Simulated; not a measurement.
Input

```yaml
crystal:
  lattice:
    - [0.0, 2.849851342, 2.849851342]
    - [2.849851342, 0.0, 2.849851342]
    - [2.849851342, 2.849851342, 0.0]
  atoms:
    - { symbol: Ti, position: [0.125, 0.125, 0.125] }
    - { symbol: Ti, position: [0.875, 0.875, 0.875] }
hamiltonian:
  xc: pbe
  pseudopotentials:
    kind: paw_fr
    paw:
      Ti: "pseudopotentials/Ti.paw"
basis:
  ecutwfc: 420
  fft_grid_basis: typed
kpoints:
  mp_grid: { grid: [10, 10, 10], shift: [0, 0, 0] }
magnetization:
  noncollinear: true
  spin_orbit: true
scf:
  occupations: { method: fermi_dirac, width: 0.1 }
```

Output

```
Engine: dft, x86_64-unknown-linux-gnu
Pseudopotentials: kind: paw_fr
Pseudopotential: Ti, paw_fr, valence charge 12, recommended cutoff 420 eV (normal) 
Functional definition: PBE
  parameter kappa = 0.804
  parameter beta = 0.06672455060314922
  exchange = pbe_x(kappa = kappa, mu = beta*pi^2/3)
  correlation = pbe_c(beta = beta)
non-collinear run that drives no moment, with spin-orbit: no starting moment large enough to seed its density (crystal.atoms[].spin), no starting occupations that ask for one, no magnetisation constraint and no magnetic field, so the semilocal B_xc is pinned to zero
Crystal: 2 atoms, lattice volume = 46.291 Å³
Basis set: ecut = 420 eV, 893 PW (Γ)
Bands: 32, of which v1, the nominal top of the filled ones, is band 24 counted from 1 (23 counted from 0)
Symmetry: 48 space group operations + 48 with time reversal
Magnetic group: BNS 227.129 (UNI 1631), of the structure as read, at distance tolerance 3.6e-5 Å
k-points: 47 of 1000
Projection manifold: j_resolved (fully-relativistic pseudo-atomic orbitals)
Non-local potential: Ti, projectors of the file, l = 0: 3, l = 1: 4, l = 2: 6, l = 3: 2
PAW form: soft (Blöchl's): semilocal exchange-correlation on the pseudo side does not see the compensation charge
PAW one-centre angular grid: Ti, 590 points (default); XC on 96 Gauss nodes
Initial density: superposition of atomic densities (chi_scale 0.1, normalization cell)
Initial wavefunctions: pseudopotential atomic-orbital guess
Functional: x = pbe(κ = 0.804, μ = 0.2195149727645171), c = pbe(β = 0.06672455060314922)
SCF iter   1: F=—  HF=-4994.931615 eV  |F-HF|=—  |Δ(HF+E_count)|=         —  Δρ=1.91e-2  dr2=3.14e-1  dr2_m=0.00e0 (ungated)  ethr=3.10e-3  |M|=0.00e0 ∫|m|=0.00e0 μB  |m|>n=0.0e0 m-floor=0.0e0 τ_xc=0.0e0  β_m=0.30  ⟨swp⟩=5.6  Hψ=3651  notcnv=0
spin=Noncollinear: Kerker preconditioning applied to the charge; magnetization (m_x, m_y, m_z) channels mix plain (no charge-response kernel on spin).
SCF iter   2: F=—  HF=-4994.906565 eV  |F-HF|=—  |Δ(HF+E_count)|=   2.51e-2  Δρ=1.27e-2  dr2=1.38e-1  dr2_m=0.00e0 (ungated)  ethr=1.31e-3  |M|=0.00e0 ∫|m|=0.00e0 μB  |m|>n=0.0e0 m-floor=0.0e0 τ_xc=0.0e0  β_m=0.56  ⟨swp⟩=2.0  Hψ=1005  notcnv=0
SCF iter   3: F=—  HF=-4994.877956 eV  |F-HF|=—  |Δ(HF+E_count)|=   2.86e-2  Δρ=4.54e-3  dr2=2.04e-2  dr2_m=0.00e0 (ungated)  ethr=5.76e-4  |M|=0.00e0 ∫|m|=0.00e0 μB  |m|>n=0.0e0 m-floor=0.0e0 τ_xc=0.0e0  β_m=0.64  ⟨swp⟩=2.0  Hψ=977  notcnv=0
SCF iter   4: F=—  HF=-4994.872497 eV  |F-HF|=—  |Δ(HF+E_count)|=   5.46e-3  Δρ=1.63e-3  dr2=1.01e-3  dr2_m=0.00e0 (ungated)  ethr=8.52e-5  |M|=0.00e0 ∫|m|=0.00e0 μB  |m|>n=0.0e0 m-floor=0.0e0 τ_xc=0.0e0  β_m=0.82  ⟨swp⟩=2.0  Hψ=917  notcnv=0
SCF iter   5: F=—  HF=-4994.872943 eV  |F-HF|=—  |Δ(HF+E_count)|=   4.46e-4  Δρ=4.03e-4  dr2=6.28e-5  dr2_m=0.00e0 (ungated)  ethr=4.21e-6  |M|=0.00e0 ∫|m|=0.00e0 μB  |m|>n=0.0e0 m-floor=0.0e0 τ_xc=0.0e0  β_m=0.91  ⟨swp⟩=2.8  Hψ=1037  notcnv=0
SCF iter   6: F=—  HF=-4994.872973 eV  |F-HF|=—  |Δ(HF+E_count)|=   2.97e-5  Δρ=1.31e-4  dr2=1.17e-5  dr2_m=0.00e0 (ungated)  ethr=2.62e-7  |M|=0.00e0 ∫|m|=0.00e0 μB  |m|>n=0.0e0 m-floor=0.0e0 τ_xc=0.0e0  β_m=0.95  ⟨swp⟩=3.0  Hψ=1585  notcnv=0
SCF iter   7: F=—  HF=-4994.872971 eV  |F-HF|=—  |Δ(HF+E_count)|=   1.66e-6  Δρ=2.76e-5  dr2=4.72e-7  dr2_m=0.00e0 (ungated)  ethr=4.88e-8  |M|=0.00e0 ∫|m|=0.00e0 μB  |m|>n=0.0e0 m-floor=0.0e0 τ_xc=0.0e0  β_m=0.98  ⟨swp⟩=2.0  Hψ=918  notcnv=0
SCF iter   8: F=-4994.872971 eV  HF=-4994.872971 eV  |F-HF|=4.55e-9  |Δ(HF+E_count)|=   9.94e-9  Δρ=4.21e-6  dr2=9.99e-9  dr2_m=0.00e0 (ungated)  ethr=4.17e-10  |M|=0.00e0 ∫|m|=0.00e0 μB  |m|>n=0.0e0 m-floor=0.0e0 τ_xc=0.0e0  ⟨swp⟩=2.7  Hψ=1589  notcnv=0
SCF 1 converged in 8 iterations: F = -4994.872971 eV  dr2 = 9.99e-9
SCF converged after 8 iterations
Magnetization: |M| = 0.0000 μB,  M = (+0.0000, +0.0000, +0.0000) μB
Absolute magnetization: 0.0000 μB (∫|m|)
  site 0: m = (+0.0000, +0.0000, +0.0000) μB, |m| = 0.0000 μB  (R = 1.02 Å)
  site 1: m = (+0.0000, +0.0000, +0.0000) μB, |m| = 0.0000 μB  (R = 1.02 Å)
Free energy (F): -4994.872971 eV
Harris-Foulkes:  -4994.872971 eV  (|F-HF|=4.55e-9)
Internal energy: -4994.659065 eV  (E = F + TS)
E sigma→0 (E₀):  -4994.766018 eV
Entropy (-TS):   -0.213906 eV (-106.953 meV/atom)
Fermi energy:    9.066375 eV
--- Per-component energies (eV) ---
  E_band       = -410.519392
  E_kinetic    = 548.620617
  E_local      = -2238.125193  (includes V_loc(G=0)·N_el)
  E_nonlocal   = 24.937056
  E_hartree    = 921.963316
  E_xc         = -192.328460
  E_vxc        = -240.425824  (∫ρ·V_xc dr)
  E_paw        = -2100.012256  (= ΣΔE_a)
  E_vpaw       = -349.447419  (= ΣTr[D̂ρ^β])
  E_aug_tail   = 0.000253  (compensation charges beyond the density's cutoff)
  E_ewald      = -1959.714399
  E_smearing   = -0.213906  (= −TS)
  E_closure    = -0.000000  (closes the sum)
  Σ components = -4994.872971   (vs F -4994.872971, Δ=0.00e0)
```

Time and hardware: the run behind this (2 atoms in its input) took 15 s (wall time) on one thread (processor not recorded). The program was a development build.
